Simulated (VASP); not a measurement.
# Fe: spin spirals

Fe, Im-3m (no. 229), 1 atom in the cell. PBE, spin spirals by the generalised Bloch condition; PAW potentials Fe (PBE set).

Cutoff of each spinor part (eV): 450; U: none.

## Input

INCAR.step1:
```
SYSTEM = Fe
PREC = Accurate
ENCUT = 550
EDIFF = 1E-4
NELM = 200
ALGO = Normal
ISMEAR = 1
SIGMA = 0.1
LREAL = .False.
LASPH = .True.
LMAXMIX = 4
LWAVE = .False.
LCHARG = .False.
GGA = PE
ENINI = 450
LNONCOLLINEAR = .True.
ISYM = -1
GGA_COMPAT = .False.
MAGMOM = 3.5 0 0
LSPIRAL = .True.
LZEROZ = .True.
I_CONSTRAINED_M = 1
LAMBDA = 0.0
M_CONSTR = 3.5 0 0
RWIGS = 1.24
NBANDS = 20
QSPIRAL = 0 0 0
```

INCAR.step2, as INCAR.step1 but for:
```
- QSPIRAL = 0 0 0
+ QSPIRAL = -0.15 -0.15 0.15
```

INCAR.step3 changes the same tag again: QSPIRAL = -0.5 -0.5 0.5.

KPOINTS:
```
Automatic mesh
0
Gamma
  25 25 25
  0 0 0
```

POSCAR:
```
Fe
1.0
   -1.4430000000      1.4430000000      1.4430000000
    1.4430000000     -1.4430000000      1.4430000000
    1.4430000000      1.4430000000     -1.4430000000
Fe
1
Direct
    0.0000000000      0.0000000000      0.0000000000
```

Commands (each step's output is kept before the next begins):
```
cat potpaw_PBE.64/Fe/POTCAR > POTCAR
cp INCAR.step1 INCAR
mpirun -np 8 vasp_ncl > vasp.out
rm WAVECAR CHG
cp INCAR.step2 INCAR
mpirun -np 8 vasp_ncl > vasp.out
rm WAVECAR CHG
cp INCAR.step3 INCAR
mpirun -np 8 vasp_ncl > vasp.out
```

## Result

- Lowest energy against q = 0 (meV per cell): 0.0
- Spin stiffness (meV Å^2): 239

Spin spirals:

| q (reciprocal lattice) | length of q (1/Å) | Energy (meV per cell) | Moment (muB) |
|---|---|---|---|
| 0.000 0.000 0.000 | 0.000 | 0.0 | 2.35 |
| -0.150 -0.150 0.150 | 0.653 | 58.4 | 2.40 |
| -0.500 -0.500 0.500 | 2.177 | 466.6 | 1.82 |

VASP 6.6.1 took 4588 s on 8 cores (AMD EPYC 9R45 (Zen 5)), a shared host.
